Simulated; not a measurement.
The calculation used an electronic-structure code, DFT PBE, scalar-relativistic, plane waves, PAW. Settings: cutoff 420 eV, Γ-centred meshes spaced at most about 0.3 Å⁻¹, and about 0.25 Å⁻¹ or finer for metals (2π included), Gaussian smearing. No spin polarisation.

Each guess is relaxed in cell and atoms at zero pressure, on a coarse mesh first where it starts far from rest and then on a converged one. The steps can't lower the symmetry of the start, but it can rise. Energies are static (0 K, no zero-point motion).

Two unrelaxed guesses for Sn2Te3O:

A.

```cif
data_structure
_symmetry_space_group_name_H-M 'R-3m:H'
_symmetry_Int_Tables_number 166
_cell_length_a 6.0344
_cell_length_b 6.0344
_cell_length_c 17.1184
_cell_angle_alpha 90.000
_cell_angle_beta 90.000
_cell_angle_gamma 120.000
_cell_volume 539.83
loop_
_atom_site_label
_atom_site_type_symbol
_atom_site_symmetry_multiplicity
_atom_site_Wyckoff_symbol
_atom_site_fract_x
_atom_site_fract_y
_atom_site_fract_z
_atom_site_occupancy
Sn1 Sn 6 c 0.00000 0.00000 0.10275 1
Te1 Te 9 e 0.50000 0.00000 0.00000 1
O1 O 3 a 0.00000 0.00000 0.00000 1
```

B.

```cif
data_structure
_symmetry_space_group_name_H-M 'R-3m:H'
_symmetry_Int_Tables_number 166
_cell_length_a 6.5026
_cell_length_b 6.5026
_cell_length_c 14.2537
_cell_angle_alpha 90.000
_cell_angle_beta 90.000
_cell_angle_gamma 120.000
_cell_volume 521.96
loop_
_atom_site_label
_atom_site_type_symbol
_atom_site_symmetry_multiplicity
_atom_site_Wyckoff_symbol
_atom_site_fract_x
_atom_site_fract_y
_atom_site_fract_z
_atom_site_occupancy
Sn1 Sn 6 c 0.33333 0.66667 0.29526 1
Te1 Te 9 d 0.83333 0.16667 0.16667 1
O1 O 3 a 0.00000 0.00000 0.00000 1
```

Task: Do they relax into the same structure? If not, which is lower?

Result: No. A ends lower, by 230 meV/atom. A: R-3m at 30.0 Å³/atom → R-3m at 29.8 Å³/atom; B: R-3m at 29.0 Å³/atom → R-3m at 26.3 Å³/atom. Counting O or Te atoms around Sn (for each partner element, those within 1.25 times its shortest distance or 1.15 times the sum of covalent radii, where it is the nearest in units of that sum or under 1.3; a plus sign parts groups by distance over the sum of covalent radii), the end of A has Sn 1+9 and the end of B has Sn 3. End of A. Conventional cell: a = 6.418 Å, c = 15.039 Å. Sn is surrounded by 1 O at 2.02 Å, 3 Te at 3.52 Å and 6 Te at 3.79 Å; Te is surrounded by 4 Te at 3.21 Å, 2 O at 3.21 Å, 2 Sn at 3.52 Å and 4 Sn at 3.79 Å; O is surrounded by 2 Sn at 2.02 Å and 6 Te at 3.21 Å. End of B. Conventional cell: a = 7.023 Å, c = 11.066 Å. Sn is surrounded by 1 Sn at 2.96 Å and 3 Te at 3.00 Å; Te has 2 O at 2.74 Å and 2 Sn at 3.00 Å; around O lie 6 Te at 2.74 Å.

Ends held by symmetry can be saddle points. Neither end is the lowest form computed: that has space group P4mm (No. 99) and lies 187 meV/atom below the better end. Weakly bound directions are ill-defined at this level, which has no dispersion term (R-3m at 29.8 Å³/atom), and this can change margins and order among such cells. Spin–orbit coupling, which can matter for Te, is left out. Some candidate types were left out of the draw beforehand, so a known form may be missing.
